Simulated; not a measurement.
## Calculated with an electronic-structure code: RbSbO2, settings compared

The input file (plane waves):

```yaml
crystal:
  lattice:
    - [3.972185, 4.790959, 0.0]
    - [3.972185, -4.790959, 0.0]
    - [2.889293, 0.0, -4.641843]
  atoms:
    - { symbol: Rb, position: [0.64782, 0.35218, 0.75] }
    - { symbol: Rb, position: [0.35218, 0.64782, 0.25] }
    - { symbol: Sb, position: [0.08025, 0.91975, 0.75] }
    - { symbol: Sb, position: [0.91975, 0.08025, 0.25] }
    - { symbol: O, position: [0.7868, 0.8742, 0.7015] }
    - { symbol: O, position: [0.1258, 0.2132, 0.7985] }
    - { symbol: O, position: [0.2132, 0.1258, 0.2985] }
    - { symbol: O, position: [0.8742, 0.7868, 0.2015] }
  symmetry: { tolerance: 0.0003 }
kpoints:
  mp_grid: { grid: [3, 3, 4], shift: [0, 0, 0] }
magnetization:
  spin_polarized: false
scf:
  occupations: { method: fermi_dirac, width: 0.0829 }
hamiltonian:
  pseudopotentials: { kind: paw }
  xc: r2scan
basis:
  ecutwfc: 500
output:
  forces: true
  stress: true
  eigenvalues: true
  write_density: true
  write_potential: true
  elf: true
  volumetric_format: npy
```

The command:

```bash
dft run input.yaml --threads 1 --pin off --max-ram 2560MiB --backend cpu --events-out ev --progress --plain --runs-dir out
```

Origin of the cell: a known structure type with other elements, at an estimated volume, so it need not be a known compound.

Output of this run (shortened):

```
Pseudopotentials: kind: paw
Pseudopotential: Rb, paw, valence charge 9, recommended cutoff 500 eV (meta_gga), Rb.paw
Pseudopotential: Sb, paw, valence charge 15, recommended cutoff 500 eV (meta_gga), Sb.paw
Pseudopotential: O, paw, valence charge 6, recommended cutoff 500 eV (meta_gga), O.paw
Functional definition: r2SCAN
  exchange = r2scan_x(k0 = k0, k1 = k1, a1 = a1)
  correlation = r2scan_c
Crystal: 8 atoms, lattice volume = 176.674 Å³
Basis set: ecut = 500 eV, 4507 PW (Γ), exchange–correlation on 192×192×160 points (64 copies of the dense FFT grid, shifted against one another)
Bands: 44, of which v1, the nominal top of the filled ones, is band 36 counted from 1 (35 counted from 0)
Symmetry: 4 space group operations
[… 11 lines left out …]
Initial density: superposition of atomic densities (neutral atoms: chi_scale 0, normalization atom), corrected by the library's trained network
Functional: x = r2scan, c = r2scan; τ floored in thin density (d = 2e-4 eV/Å³)
SCF iter   1: F=—  HF=-21830.808972 eV  Δρ=6.24e-3  dr2=5.16e-2  dr2_τ=2.89e-1
SCF iter   2: F=—  HF=-21830.990352 eV  Δρ=3.80e-3  dr2=1.41e-2  dr2_τ=1.11e-3  defer=32
SCF iter   3: F=—  HF=-21830.991360 eV  Δρ=5.85e-4  dr2=3.69e-4  dr2_τ=8.50e-5  defer=32
SCF iter   4: F=—  HF=-21830.991457 eV  Δρ=1.40e-4  dr2=3.23e-5  dr2_τ=2.18e-6  defer=32
SCF iter   5: F=—  HF=-21830.991398 eV  Δρ=3.98e-5  dr2=3.82e-6  dr2_τ=1.62e-7  defer=32
SCF iter   6: F=—  HF=-21830.991400 eV  Δρ=1.47e-5  dr2=4.51e-7  dr2_τ=2.73e-8  defer=32
SCF iter   7: F=—  HF=-21830.991400 eV  Δρ=8.79e-6  dr2=1.40e-7  dr2_τ=1.07e-8
SCF iter   8: F=-21830.991400 eV  HF=-21830.991400 eV  Δρ=1.61e-6  dr2=5.56e-9  dr2_τ=1.61e-10
SCF 1 converged in 8 iterations: F = -21830.991400 eV  dr2 = 5.56e-9
SCF converged after 8 iterations
Free energy (F): -21830.991400 eV
Harris-Foulkes:  -21830.991400 eV  (|F-HF|=1.20e-10)
Internal energy: -21830.991400 eV  (E = F + TS)
E sigma→0 (E₀):  -21830.991400 eV
Entropy (-TS):   -0.000000 eV (-0.000 meV/atom)
Fermi energy:    7.165107 eV
--- Per-component energies (eV) ---
  E_band       = -666.553774
  E_kinetic    = 1513.242236
  E_local      = -7675.969589  (includes V_loc(G=0)·N_el)
  E_nonlocal   = 1268.862161
  E_hartree    = 3176.627258
  E_xc         = -800.482751
  E_vxc        = -934.665723  (∫ρ·V_xc dr)
  E_paw        = -15121.445731  (= ΣΔE_a)
  E_vpaw       = -1249.451344  (= ΣTr[D̂ρ^β])
  E_aug_tail   = 0.004083  (compensation charges beyond the density's cutoff)
  E_vtau       = 58.170086  (kinetic-family band-sum trace: ∫τ·v_τ [+ j·A + Jᵃ·Aᵃ] dr)
  E_ewald      = -4192.419523
  E_core_change = 0.590456  (= ΣΔE_core)
  E_smearing   = -0.000000  (= −TS)
  Σ components = -21830.991400   (vs F -21830.991400, Δ=0.00e0)
--- Forces (eV/Å), atoms counted from 1 ---
  atom   1  Rb     0.000000    -0.091531     0.000000
[… 2 lines left out …]
  atom   4  Sb     0.000000    -2.036659     0.000000
  atom   5  O     -0.977705    -0.654303    -0.515222
  atom   6  O      0.977705    -0.654303     0.515222
  atom   7  O      0.977705     0.654303     0.515222
  atom   8  O     -0.977705     0.654303    -0.515222
  max |Σ_I F_I| component: 2.22e-16 eV/Å
--- Stress (GPa, compression-positive) ---
        4.158762      -0.000000      -1.280235
       -0.000000       2.858576      -0.000000
       -1.280218      -0.000000       3.483614
  P = ⅓ Tr σ = 3.5003 GPa (35.003 kbar)
```

The same input was run again with these changes:

1. `scf.convergence.dr2_threshold` default → 1.0e-06
2. `scf.occupations.method` fermi_dirac → gaussian; `scf.occupations.width` 0.0829 → 0.1
3. `scf.algorithm` default → density_mixing; `hamiltonian.xc` r2scan → lda
4. `scf.occupations` { method: fermi_dirac, width: 0.0829 } → default; `scf.max_iter` default → 75

```
 run            end  SCF iterations  P (GPa)  max force component (eV/Å)  moment (μB)  ΔE(σ→0) (meV/atom)
base      converged               8     3.50                       2.037            –                   0
   1      converged               6     3.50                       2.037            –                0.00
   2      converged               8     3.50                       2.037            –                0.00
   3      converged               7     1.37                       1.822            –                   –
   4  input refused               0        –                           –            –                   –
```

Energies are compared only where functional, datasets, charge and starting cell are the same.

Caveats of the base run: no spin-orbit coupling, though heavy elements are present.

Run 1: the SCF threshold is loose for forces.

Time of the base run: 9.5 s of wall time on 1 CPU thread(s) of a shared host, from the program's own first density.
